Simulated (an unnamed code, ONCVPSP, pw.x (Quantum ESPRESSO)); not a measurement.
## pw.x on fcc W: one setting changed

Potential: optimised norm-conserving Vanderbilt (ONCV), ONCVPSP 4.0.1.1 (patched build), LDA (Perdew-Wang 92); core [Kr] 4d10 4f14 5s2, reference 5p6 5d4 6s2; waves: 6s: rc 2.85 bohr, ncon 4, nbas 8, qcut 2.7 1/bohr, 2 projectors, debl 1.7 Ha; 5p: rc 1.95 bohr, ncon 5, nbas 9, qcut 7.5 1/bohr, 3 projectors, debl 1.3 Ha; 5d: rc 2.10 bohr, ncon 3, nbas 7, qcut 5.9 1/bohr, 3 projectors, debl 1.9 Ha; local part: polynomial inside 1.75 bohr (lpopt 5, dvloc0 6 Ha); core correction: Teter function, fcfact 3, rcfact 1.25. In the p channel the program set the typed energies aside and used -1.594, 0.250, 1.550 Ha.

The reference run (k-mesh 14³, cutoffs 55/220 Ry, Fermi–Dirac 0.01 Ry, mixing_beta 0.4, conv_thr 1e-9, no spin) gives -1.17 GPa at 15.687 Å³/atom, where all-electron LAPW gives 0.24 GPa. This run, with its own iteration cap, changes input_dft to pbee, a wrong or extreme entry chosen on purpose.

```
&control
  calculation='scf', prefix='x', pseudo_dir='./', outdir='./tmp', tstress=.true., disk_io='none'
/
&system
  ibrav=0, nat=1, ntyp=1, ecutwfc=55, ecutrho=220, nbnd=14,
  occupations='smearing', smearing='fd', degauss=0.01, input_dft='pbee'
/
&electrons
  conv_thr=1e-09, mixing_beta=0.4, electron_maxstep=70
/
ATOMIC_SPECIES
W 1.0 W.UPF
CELL_PARAMETERS angstrom
  0.00000000 1.98687235 1.98687235
  1.98687235 0.00000000 1.98687235
  1.98687235 1.98687235 0.00000000
ATOMIC_POSITIONS crystal
W 0.0000 0.0000 0.0000
K_POINTS automatic
14 14 14 0 0 0
```

```bash
pw.x < W.scf.in > W.scf.out
```

**Question.** How does the run end?

**Answer.** It converges in 8 iterations; the free energy moves by +240.55 eV/atom and the pressure by +244.27 GPa. The name is a misspelling that pw.x reads only in part, so most of exchange and correlation is missing and the result is not meaningful.

```
Exchange-correlation= PBEE
     Message from routine setup:
     using ibrav=0 with symmetry is DISCOURAGED, use correct ibrav instead
     lattice parameter (alat)  =       5.3099  a.u.
     unit-cell volume          =     105.8611 (a.u.)^3
     number of electrons       =        12.00
     number of Kohn-Sham states=           14
     kinetic-energy cutoff     =      55.0000  Ry
     charge density cutoff     =     220.0000  Ry
     scf convergence threshold =      1.0E-09
     Exchange-correlation= PBEE
     number of k points=   104  Fermi-Dirac smearing, width (Ry)=  0.0100
     iteration #  1     ecut=    55.00 Ry     beta= 0.40
     total energy              =     -79.77240607 Ry
     estimated scf accuracy    <       0.49632893 Ry
     iteration #  2     ecut=    55.00 Ry     beta= 0.40
     total energy              =     -79.77441696 Ry
     estimated scf accuracy    <       0.05806910 Ry
     iteration #  3     ecut=    55.00 Ry     beta= 0.40
     total energy              =     -79.79007568 Ry
     estimated scf accuracy    <       0.00031068 Ry
     [... 2 iterations left out ...]
     iteration #  6     ecut=    55.00 Ry     beta= 0.40
     total energy              =     -79.79017752 Ry
     estimated scf accuracy    <       0.00000011 Ry
     iteration #  7     ecut=    55.00 Ry     beta= 0.40
     total energy              =     -79.79017754 Ry
     estimated scf accuracy    <          4.4E-09 Ry
     iteration #  8     ecut=    55.00 Ry     beta= 0.40
     the Fermi energy is    35.7798 ev
!    total energy              =     -79.79017754 Ry
     estimated scf accuracy    <          4.6E-10 Ry
     smearing contrib. (-TS)   =      -0.00399863 Ry
     The total energy is F=E-TS. E is the sum of the following terms:
     one-electron contribution =       1.48987549 Ry
     hartree contribution      =       6.76870649 Ry
     xc contribution           =      -0.12430340 Ry
     ewald contribution        =     -87.92045749 Ry
     convergence has been achieved in   8 iterations
          total   stress  (Ry/bohr**3)                   (kbar)     P=     2430.97
     Message from routine punch:
     Nothing written, as per user request (disk_io='none')
```

The run took about 9.3 s on one core of a shared host (Intel(R) Xeon(R) Platinum 8488C, 96 threads, 744 GiB, load 42).

Quantum ESPRESSO was version 7.5.
